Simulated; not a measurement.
# Computed properties of B4Sb3N (ordering on zincblende)

All numbers come from an electronic-structure code. No magnetic order. The prototype was imposed, so other structures may be more stable.

B4Sb3N, ordered on the zincblende lattice (R3m) with 8 atoms a cell (no longer in that coordination), relaxed with r2SCAN. The symmetry is R3m (No. 160, trigonal); a = 3.550 Å, c = 33.960 Å in the conventional setting, 15.45 Å³ an atom. N is surrounded by 4 B at 1.51–2.11 Å; Sb is surrounded by 4 B at 2.20–2.25 Å; Sb is surrounded by 4 B at 2.21–2.26 Å; Sb is surrounded by 4 B at 2.25 Å; B is surrounded by 3 N at 2.11 Å and 1 Sb at 2.25 Å; B is surrounded by 4 Sb at 2.20–2.26 Å; B is surrounded by 4 Sb at 2.21–2.25 Å; B is surrounded by 1 N at 1.51 Å and 3 Sb at 2.25 Å.

```cif
data_structure
_symmetry_space_group_name_H-M 'R3m:H'
_symmetry_Int_Tables_number 160
_cell_length_a 3.5502
_cell_length_b 3.5502
_cell_length_c 33.9601
_cell_angle_alpha 90.000
_cell_angle_beta 90.000
_cell_angle_gamma 120.000
_cell_volume 370.68
loop_
_atom_site_label
_atom_site_type_symbol
_atom_site_symmetry_multiplicity
_atom_site_Wyckoff_symbol
_atom_site_fract_x
_atom_site_fract_y
_atom_site_fract_z
_atom_site_occupancy
N1 N 3 a 0.66667 0.33333 0.32918 1
Sb1 Sb 3 a 0.66667 0.33333 0.07668 1
Sb2 Sb 3 a 0.33333 0.66667 0.16695 1
Sb3 Sb 3 a 0.00000 0.00000 0.25719 1
B1 B 3 a 0.66667 0.33333 0.01052 1
B2 B 3 a 0.33333 0.66667 0.10042 1
B3 B 3 a 0.00000 0.00000 0.19103 1
B4 B 3 a 0.66667 0.33333 0.28468 1
```

Relaxed lattice by functional, symmetry kept:
```
functional  k mesh  a (Å)   c (Å)  volume (Å³/atom)
       PBE   8×8×8  3.565  34.114             15.64
    r2SCAN   8×8×8  3.550  33.960             15.45
```

Gaps on the r2SCAN cell, each the least over its mesh and the special points:

| level | k mesh | gap (eV) | kind | edges | least direct gap (eV) | rough cost |
| --- | --- | --- | --- | --- | --- | --- |
| PBE | 8×8×8 | none (overlap 0.62) | – | – | – | 2.1 core-minutes |
| PBE+SOC | 8×8×8 | none (overlap 0.49) | – | – | – | 8 core-minutes |
| r2SCAN | 8×8×8 | none (overlap 0.67) | – | – | – | 4 core-minutes |

All runs use a smearing of 0.02 eV.
Wave cutoffs: 420 eV, 500 eV (r2SCAN).
Points off the special ones are mesh points or PBE's searched band edges, reused at the other levels.
Costs come from shared machines and give only the order; PBE's includes the band path. The runs had 4 threads of AMD EPYC (Zen 3), on a shared host.

r2SCAN gives no gap: the lowest nominally empty band dips 0.67 eV below the top of the last filled one (its bottom at F–Γ (0.70 of the way from F), the top at Γ), so the cell is a metal or semimetal at this level. With PBE+SOC the bands overlap by 0.49 eV (counted from 1, band 62 peaks at Γ and band 63 bottoms out at F–Γ (0.70 of the way from F)): no gap.

No level opens a gap, but no hybrid is among them, and semilocal functionals can close a real gap.

Only the levels marked +SOC include spin-orbit coupling.
